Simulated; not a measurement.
## Zr3Sn: from a trial structure to a relaxed crystal

Theory: DFT PBE, scalar-relativistic, plane waves, PAW.

The start puts Zr3Sn on the Li3N structure type (P6/mmm, No. 191), with Sn in place of N, Zr in place of Li, at a guessed volume.

The final relaxation ran on this input, with the default PAW datasets:

```yaml
crystal:
  lattice:
    - [5.0586290764, 0.0, 0.0]
    - [-2.5293145382, 4.3809012884, 0.0]
    - [0.0, 0.0, 5.4203157639]
  atoms:
    - { symbol: Zr, position: [0.0, 0.0, 0.5] }
    - { symbol: Zr, position: [0.3333333333, 0.6666666667, 0.0] }
    - { symbol: Zr, position: [0.6666666667, 0.3333333333, 0.0] }
    - { symbol: Sn, position: [0.0, 0.0, 0.0] }
basis:
  ecutwfc: 420
kpoints:
  mp_grid: { grid: [12, 12, 8] }
hamiltonian:
  xc: pbe
scf:
  occupations: { method: gaussian, width: 0.1 }
output:
  forces: true
  stress: true
  eigenvalues: true
relax:
  adjacent_minimum: "off"
  f_tol: 0.01
  max_steps: 80
  cell: { stress_tol: 0.05 }
```

Launched as:

```bash
dft run input.yaml --threads 1 --pin off --max-ram 2560MiB --backend cpu --events-out ev --progress --plain --runs-dir out
```

The run took 66 s on 1 thread of Arm Neoverse V2, on a shared host, peak memory 0.56 GiB.

End of the output:

```
SCF converged after 9 iterations
Free energy (F): -18572.785223 eV
Harris-Foulkes:  -18572.785223 eV  (|F-HF|=3.64e-12)
Internal energy: -18572.766110 eV  (E = F + TS)
E sigma→0 (E₀):  -18572.775667 eV
Entropy (-TS):   -0.019113 eV (-4.778 meV/atom)
Fermi energy:    9.714228 eV
--- Per-component energies (eV) ---
  E_band       = -545.476204
  E_kinetic    = 1182.484262
  E_local      = -4017.990044  (includes V_loc(G=0)·N_el)
  E_nonlocal   = 211.437523
  E_hartree    = 1671.863388
  E_xc         = -863.709586
  E_vxc        = -664.104303  (∫ρ·V_xc dr)
  E_paw        = -13001.511743  (= ΣΔE_a)
  E_vpaw       = -601.030492  (= ΣTr[D̂ρ^β])
  E_aug_tail   = 0.000073  (compensation charges beyond the density's cutoff)
  E_ewald      = -3755.339984
  E_smearing   = -0.019113  (= −TS)
  E_closure    = 0.000000  (closes the sum)
  Σ components = -18572.785223   (vs F -18572.785223, Δ=0.00e0)
--- Forces (eV/Å), atoms counted from 1 ---
  atom   1  Zr     0.00000000     0.00000000     0.00000000
  atom   2  Zr     0.00000000     0.00000000     0.00000000
  atom   3  Zr     0.00000000     0.00000000     0.00000000
  atom   4  Sn     0.00000000     0.00000000     0.00000000
  max |Σ_I F_I| component: 1.85e-17 eV/Å
--- Stress (GPa, compression-positive) ---
       -0.002205       0.000000       0.000000
        0.000000      -0.002205       0.000000
        0.000000       0.000000      -0.003525
  P = ⅓ Tr σ = -0.0026 GPa (-0.026 kbar)
--- Relaxed structure (3 steps of the walk, 3 accepted, 1 SCFs on fresh bases) ---
  F+E_penalty+E_count = -18572.78522342 eV   max|allowed force component| = 5.551e-17 eV/Å   (the final SCF, on the basis selected at the relaxed cell)
  cell:  # Å, volume = 120.1332 Å³
    - [5.055349, 0.0, 0.0]
    - [-2.527675, 4.378061, 0.0]
    - [0.0, 0.0, 5.427877]
  atoms:
    - { symbol: Zr, position: [0.000000, 0.000000, 0.5] }
    - { symbol: Zr, position: [0.333333, 0.666667, 0.0] }
    - { symbol: Zr, position: [0.666667, 0.333333, 0.0] }
    - { symbol: Sn, position: [0.000000, 0.000000, 0.0] }
```

Total energies depend on the potentials used, so only differences within one code and one set of settings carry meaning.

The result has space group P6/mmm (No. 191). Zr on Wyckoff site b (1 atom of the primitive cell) has 2 Sn at 2.71 Å; Zr on Wyckoff site c (2 atoms of the primitive cell) is coordinated by 3 Sn at 2.92 Å and 3 Zr at 2.92 Å; around Sn lie 2 Zr at 2.71 Å and 6 Zr at 2.92 Å.

Against the elements it lies at 0.74 eV/atom. Energies over the elements count from the elements' standard structures at the same level, with no empirical corrections.

For metals, differences of a few meV/atom aren't resolved.

Symmetry constrained the relaxation, so the result can be a saddle point.